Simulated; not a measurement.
## Calculated with an electronic-structure code: Sr$_{2}$TaGaO$_{6}$, relaxation

Launch command:

```bash
dft run input.yaml --threads 2 --pin off --max-ram 3584MiB --backend cpu --events-out ev --progress --plain --runs-dir out
```

The input file (plane waves):

```yaml
crystal:
  lattice:
    - [0.0, 5.759593, 0.0]
    - [5.759593, 0.0, 0.0]
    - [2.879796, 2.879796, -4.083188]
  atoms:
    - { symbol: Sr, position: [0.75, 0.25, 0.5] }
    - { symbol: Sr, position: [0.25, 0.75, 0.5] }
    - { symbol: Ga, position: [0.0, 0.0, 0.0] }
    - { symbol: Ta, position: [0.5, 0.5, 0.0] }
    - { symbol: O, position: [0.2641, 0.2641, 0.4718] }
    - { symbol: O, position: [0.7359, 0.7359, 0.5282] }
    - { symbol: O, position: [0.28, 0.2229, 0.0] }
    - { symbol: O, position: [0.2229, 0.72, 0.0] }
    - { symbol: O, position: [0.72, 0.7771, 0.0] }
    - { symbol: O, position: [0.7771, 0.28, 0.0] }
  symmetry: { tolerance: 0.0003 }
kpoints:
  mp_grid: { grid: [5, 5, 5], shift: [0, 0, 0] }
magnetization:
  spin_polarized: false
scf:
  occupations: { method: fermi_dirac }
  lower_state_search: "off"
hamiltonian:
  pseudopotentials: { kind: paw }
  xc: pbe
basis:
  ecutwfc: 420
  fft_grid_basis: typed
relax:
  max_steps: 60
  cell: { p_target: 0.0 }
  f_tol: 0.03
output:
  forces: true
  stress: true
  eigenvalues: true
  bader: false
  populations: true
  elf: true
  write_potential: true
  volumetric_format: npy
  dos:
    e_range: [-12, 8]
    de: 0.05
    projected: { site_lists: { Ga: [Ga], O: [O], Sr: [Sr], Ta: [Ta] } }
  write_density: true
checkpoint:
  read: saved_state
```

Origin of the cell: a known structure type with other elements, at an estimated volume, so it need not be a known compound.

The smearing width isn't typed, so it takes its default of 0.1 eV.

The saved state is a converged single point of the same cell.

Steps («new basis» is an SCF on plane waves selected anew at the same cell):

| step | ΔF (meV/atom) | max force component (eV/Å) | P (GPa) | volume (Å³) | SCF iterations | step was |
| --- | --- | --- | --- | --- | --- | --- |
| 1 | 0.0 | 1.973 | -7.30 | 135.45 | 6 | accepted |
| 2 | -45.4 | 0.905 | 0.96 | 126.24 | 7 | accepted |
| 3 | -48.2 | 0.179 | -0.31 | 126.40 | 6 | accepted |
| 4 | -48.6 | 0.041 | 0.08 | 126.27 | 5 | accepted |
| 5 | -48.7 | 0.021 | 0.03 | 126.37 | 5 | accepted |
| 6 | -48.7 | 0.004 | -0.02 | 126.41 | 5 | accepted |
| 7 | -48.7 | 0.000 | 0.00 | 126.40 | 5 | accepted |
| 8 | -46.5 | 0.001 | -0.32 | 126.40 | 7 | new basis |
| 9 | -46.6 | 0.000 | 0.00 | 126.14 | 4 | accepted |
| 10 | -46.5 | 0.000 | -0.01 | 126.14 | 6 | new basis |

Step 1, with forces in eV/Å:

```xyz
10
Lattice="0.000 5.760 0.000 5.760 0.000 0.000 2.880 2.880 -4.083" Properties=species:S:1:pos:R:3:forces:R:3 pbc="T T T" step=1
Sr    2.880    5.760   -2.042    0.000    0.000    0.000
Sr    5.760    2.880   -2.042    0.000    0.000    0.000
Ga    0.000    0.000    0.000    0.000    0.000    0.000
Ta    2.880    2.880    0.000    0.000    0.000    0.000
O     2.880    2.880   -1.926    0.000    0.000   -1.973
O     5.760    5.760   -2.157    0.000    0.000    1.973
O     1.284    1.613    0.000   -0.240   -0.231    0.000
O     4.147    1.284    0.000    0.231   -0.240    0.000
O     4.476    4.147    0.000    0.240    0.231    0.000
O     1.613    4.476    0.000   -0.231    0.240    0.000
```

Step 2, with forces in eV/Å:

```xyz
10
Lattice="0.000 5.607 0.000 5.607 0.000 0.000 2.804 2.804 -4.015" Properties=species:S:1:pos:R:3:forces:R:3 pbc="T T T" step=2
Sr    2.804    5.607   -2.008    0.000    0.000    0.000
Sr    5.607    2.804   -2.008    0.000    0.000    0.000
Ga    0.000    0.000    0.000    0.000    0.000    0.000
Ta    2.804    2.804    0.000    0.000    0.000    0.000
O     2.804    2.804   -1.958    0.000    0.000   -0.905
O     5.607    5.607   -2.058    0.000    0.000    0.905
O     1.212    1.592    0.000   -0.074   -0.077    0.000
O     4.016    1.212    0.000    0.077   -0.074    0.000
O     4.395    4.016    0.000    0.074    0.077    0.000
O     1.592    4.395    0.000   -0.077    0.074    0.000
```

Step 3, with forces in eV/Å:

```xyz
10
Lattice="0.000 5.603 0.000 5.603 0.000 0.000 2.802 2.802 -4.026" Properties=species:S:1:pos:R:3:forces:R:3 pbc="T T T" step=3
Sr    2.802    5.603   -2.013    0.000    0.000    0.000
Sr    5.603    2.802   -2.013    0.000    0.000    0.000
Ga    0.000    0.000    0.000    0.000    0.000    0.000
Ta    2.802    2.802    0.000    0.000    0.000    0.000
O     2.802    2.802   -1.996    0.000    0.000    0.046
O     5.603    5.603   -2.030    0.000    0.000   -0.046
O     1.206    1.590    0.000    0.179    0.159    0.000
O     4.013    1.206    0.000   -0.159    0.179    0.000
O     4.397    4.013    0.000   -0.179   -0.159    0.000
O     1.590    4.397    0.000    0.159   -0.179    0.000
```

Step 4, with forces in eV/Å:

```xyz
10
Lattice="0.000 5.603 0.000 5.603 0.000 0.000 2.802 2.802 -4.022" Properties=species:S:1:pos:R:3:forces:R:3 pbc="T T T" step=4
Sr    2.802    5.603   -2.011    0.000    0.000    0.000
Sr    5.603    2.802   -2.011    0.000    0.000    0.000
Ga    0.000    0.000    0.000    0.000    0.000    0.000
Ta    2.802    2.802    0.000    0.000    0.000    0.000
O     2.802    2.802   -1.996    0.000    0.000   -0.023
O     5.603    5.603   -2.026    0.000    0.000    0.023
O     1.212    1.593    0.000    0.041    0.036    0.000
O     4.010    1.212    0.000   -0.036    0.041    0.000
O     4.391    4.010    0.000   -0.041   -0.036    0.000
O     1.593    4.391    0.000    0.036   -0.041    0.000
```

Step 5, with forces in eV/Å:

```xyz
10
Lattice="0.000 5.610 0.000 5.610 0.000 0.000 2.805 2.805 -4.016" Properties=species:S:1:pos:R:3:forces:R:3 pbc="T T T" step=5
Sr    2.805    5.610   -2.008    0.000    0.000    0.000
Sr    5.610    2.805   -2.008    0.000    0.000    0.000
Ga    0.000    0.000    0.000    0.000    0.000    0.000
Ta    2.805    2.805    0.000    0.000    0.000    0.000
O     2.805    2.805   -1.996    0.000    0.000   -0.021
O     5.610    5.610   -2.019    0.000    0.000    0.021
O     1.218    1.595    0.000   -0.007   -0.008    0.000
O     4.014    1.218    0.000    0.008   -0.007    0.000
O     4.392    4.014    0.000    0.007    0.008    0.000
O     1.595    4.392    0.000   -0.008    0.007    0.000
```

Step 8, with forces in eV/Å:

```xyz
10
Lattice="0.000 5.615 0.000 5.615 0.000 0.000 2.808 2.808 -4.009" Properties=species:S:1:pos:R:3:forces:R:3 pbc="T T T" step=8
Sr    2.808    5.615   -2.004    0.000    0.000    0.000
Sr    5.615    2.808   -2.004    0.000    0.000    0.000
Ga    0.000    0.000    0.000    0.000    0.000    0.000
Ta    2.808    2.808    0.000    0.000    0.000    0.000
O     2.808    2.808   -1.996    0.000    0.000    0.000
O     5.615    5.615   -2.013    0.000    0.000    0.000
O     1.222    1.595    0.000    0.001    0.000    0.000
O     4.020    1.222    0.000    0.000    0.001    0.000
O     4.393    4.020    0.000   -0.001    0.000    0.000
O     1.595    4.393    0.000    0.000   -0.001    0.000
```

Step 10, with forces in eV/Å:

```xyz
10
Lattice="0.000 5.611 0.000 5.611 0.000 0.000 2.805 2.805 -4.007" Properties=species:S:1:pos:R:3:forces:R:3 pbc="T T T" step=10
Sr    2.805    5.611   -2.004    0.000    0.000    0.000
Sr    5.611    2.805   -2.004    0.000    0.000    0.000
Ga    0.000    0.000    0.000    0.000    0.000    0.000
Ta    2.805    2.805    0.000    0.000    0.000    0.000
O     2.805    2.805   -1.995    0.000    0.000    0.000
O     5.611    5.611   -2.012    0.000    0.000    0.000
O     1.220    1.594    0.000    0.000    0.000    0.000
O     4.017    1.220    0.000    0.000    0.000    0.000
O     4.390    4.017    0.000    0.000    0.000    0.000
O     1.594    4.390    0.000    0.000    0.000    0.000
```

| Quantity | Value |
| --- | --- |
| Free energy lowered by | 46.5 meV/atom |
| Volume change | -6.87 % |
| Final pressure | -0.01 GPa |
| Relaxation steps listed | 10 |
| Formation energy (elements under the same functional, gases as molecules, uncorrected) | -2.748 eV/atom |

Caveats: no spin-orbit coupling, though heavy elements are present; the relaxation held the start's symmetry, so the end may be a saddle point.

The run took 65 s of wall time on 2 CPU thread(s) of a shared host, from a saved density.
